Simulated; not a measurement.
Where the states of CaI₂ lie

Space group P-3m1 (No. 164). a = 4.544 Å, b = 4.544 Å, c = 7.869 Å, α = 90.00°, β = 90.00°, γ = 120.00°
```tsv
atom	site	symmetry	x	y	z
Ca	1a	-3m.	0.0000	0.0000	0.0000
I	2d	3m.	0.3333	0.6667	0.2240
```

The runs use the primitive cell with vectors (4.544, 0.000, 0.000), (-2.272, 3.935, 0.000), (0.000, 0.000, 7.869) Å, to which the k mesh refers.

Symmetry: P-3m1, No. 164, trigonal system. The conventional cell has a = 4.544 Å, b = 4.544 Å, c = 7.869 Å, α = 90.00°, β = 90.00°, γ = 120.00°. Ca (site symmetry -3m) is surrounded by 6 I at 3.16 Å. Around I (site symmetry 3m) lie 3 Ca at 3.16 Å.

The structure comes from a relaxation in the same program, started in the CdI2 type, and has space group P-3m1. Whether it is a known phase or the ground state wasn't checked.

Spin–orbit coupling is left out, though it moves levels of the heavy atoms by tenths of an eV or more.

Theory: DFT, PBE, all-electron LAPW, scalar-relativistic.

Settings: a Γ-centred 11×11×6 k mesh, Fermi–Dirac smearing of 0.03 eV, basis error target 1 meV/atom, no spin polarisation.

States per eV and cell, averaged over 0.6 eV, from -2.2 to 4.8 eV, with energies (bin centres) from the valence-band top; empty bins are left out. The partial columns, the largest 3 alone, are projections on Löwdin-orthogonalised atomic shells (those that the program's projection atoms carry: the occupied ones and, for some elements, an empty d or f shell; other empty shells have no column), summed over atoms of an element. Weights on diffuse s and p shells depend on that basis and aren't pure angular character.

```
E (eV)  total  I 5p  Ca 4s  I 5s
  -2.0   2.83  2.33   0.40  0.05
  -1.4   3.85  3.63   0.08  0.02
  -0.8   8.75  8.41   0.03  0.01
  -0.2   4.57  4.47   0.01  0.00
   4.0   1.15  0.01   0.02  0.00
   4.6   3.20  0.04   0.09  0.02
```

Question: Which of the resolved shells contributes most in the top eV of the valence band?

Answer: I 5p, with 97 % of all states there; Ca 4s follows with 0 %.

The run behind this (3 atoms in its input) took 29 s on one thread of Intel Xeon 6975P-C (Granite Rapids), with a peak memory of 0.59 GiB. Launch command: `dft run input.yaml --threads 1 --pin off --max-ram 4096MiB --backend cpu --events-out ev --progress --plain --runs-dir out`. The host was shared with other jobs. The program was a development build.
